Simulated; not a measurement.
Computed with DFT PBE, scalar-relativistic, plane waves, PAW. Settings: cutoff 420 eV, Γ-centred meshes spaced at most about 0.3 Å⁻¹, and about 0.25 Å⁻¹ or finer for metals (2π included), Gaussian smearing. No spin polarisation.

Temperature and zero-point effects are left out.

Task: Which of these relaxed structures of CdSb₂O₂ is the lowest in energy?
A.

```
CELL_PARAMETERS angstrom
8.48146 0.00000 0.00000
0.00000 8.48146 0.00000
0.00000 0.00000 3.19037
ATOMIC_POSITIONS crystal
Cd 0.00000 0.00000 0.00000
Cd 0.50000 0.50000 0.00000
Sb 0.24647 0.74647 0.00000
Sb 0.25353 0.24647 0.00000
Sb 0.75353 0.25353 0.00000
Sb 0.74647 0.75353 0.00000
O 0.14009 0.64009 0.50000
O 0.35991 0.14009 0.50000
O 0.85991 0.35991 0.50000
O 0.64009 0.85991 0.50000
```

B.

```
CELL_PARAMETERS angstrom
5.58709 0.00000 0.00000
-2.79355 4.83856 0.00000
0.00000 0.00000 4.09593
ATOMIC_POSITIONS crystal
Cd 0.00000 0.00000 0.50000
Sb 0.33333 0.66667 0.50000
Sb 0.66667 0.33333 0.50000
O 0.33333 0.66667 0.00000
O 0.66667 0.33333 0.00000
```

Result: A. The other, B, lies 159 meV/atom higher. Forms: A P4/mbm; B P6/mmm. Both come from invented guesses.

Spin–orbit coupling, which can matter for Sb, is left out. Cells relaxed within their symmetry can be saddle points. Some structure types and database cells were kept out of the candidates from the start, so a known form may be missing.
